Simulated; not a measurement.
SrHfO3, cubic perovskite, relaxed with r2SCAN: space group Pm-3m (No. 221), cubic; a = 4.118 Å in the conventional setting, 13.97 Å³ an atom. Sr is surrounded by 12 O at 2.91 Å; Hf is surrounded by 6 O at 2.06 Å; O is surrounded by 2 Hf at 2.06 Å and 4 Sr at 2.91 Å. It was then strained (uniaxial along z, other directions held), atoms relaxed again within the symmetry left. Unstrained, HSE06 gives 5.358 eV (R → Γ, 4×4×4 mesh), and the band edges keep their places in every row. Only one sign of strain is shown, since it lowers the symmetry, and equivalent edge states can then move with another slope on the other side. Stress is positive in compression. Computed, not measured; no magnetism was allowed, and whether the structure is a known phase isn't checked.

Axes as in this cell:
```
CELL_PARAMETERS angstrom
4.11806 0.00000 0.00000
0.00000 4.11806 0.00000
0.00000 0.00000 4.11806
ATOMIC_POSITIONS crystal
Sr 0.00000 0.00000 0.00000
Hf 0.50000 0.50000 0.50000
O 0.50000 0.50000 0.00000
O 0.50000 0.00000 0.50000
O 0.00000 0.50000 0.50000
```

```csv
strain (%),ε,"ΔE_g, HSE06 (eV)","Δσ_zz, r2SCAN (GPa)","Δ(mean ε∞, r2SCAN)"
+1.0,+0.0100,-0.050,-3.48,0.00
+2.0,+0.0200,-0.098,-6.59,0.00
+4.0,+0.0400,-0.188,-11.86,0.00
```

Question: Fit ΔE_g = a x + b x² to these rows by least squares, with x = ε.

Answer: The normal equations take Σx² = 2.100e-03, Σx³ = 7.300e-05, Σx⁴ = 2.730e-06, ΣxΔE = -9.980e-03 and Σx²ΔE = -3.450e-04, and give a = -5.10 eV, b = +10.0 eV; the largest residual is 0.000 eV.

Question: Fit the change of σ_zz in the same way.

Answer: Δσ_zz = -363.5 x + (1676) x² GPa. The slope, 363 GPa, is C₁₁ in these axes.

Question: Predict the withheld row at +3.0 % (x = +0.0300).

Answer: ΔE_g ≈ -5.10 × (+0.0300) + (10.0) × (+0.0300)² = -0.144 eV, and Δσ_zz ≈ -9.40 GPa. The runs give -0.144 eV and -9.38 GPa, off by 0.000 eV and +0.02 GPa.

Question: Fit the last column too (unstrained value 4.06), and predict it for the withheld row.

Answer: Δ = 0.00 x + (0.0) x², which gives 0.00 at x = +0.0300; the run gives +0.00.

No spin-orbit coupling is included; it can move band edges with weight on the heavy atoms by tenths of an eV.

For a response run the program warns that the ground state's bands aren't all converged, so ε∞ carries an extra error.

Cost: 15 timed runs behind this (inputs of 5 atoms) took 4.5 to 61 s of wall time each (median 28 s), on 2 threads of AMD EPYC 7R13 (Zen 3), where recorded, plus one NVIDIA H100 GPU for 9 of the runs. For example: r2SCAN single point (5 runs), 4.5 to 5.3 s each on 2 threads; HSE06 single point (5 runs), 25 to 61 s each on 2 threads, plus one NVIDIA H100 GPU for 4 of the runs. The times give a sense of scale, and aren't a controlled comparison. Some hosts were shared, and the program was a development build.
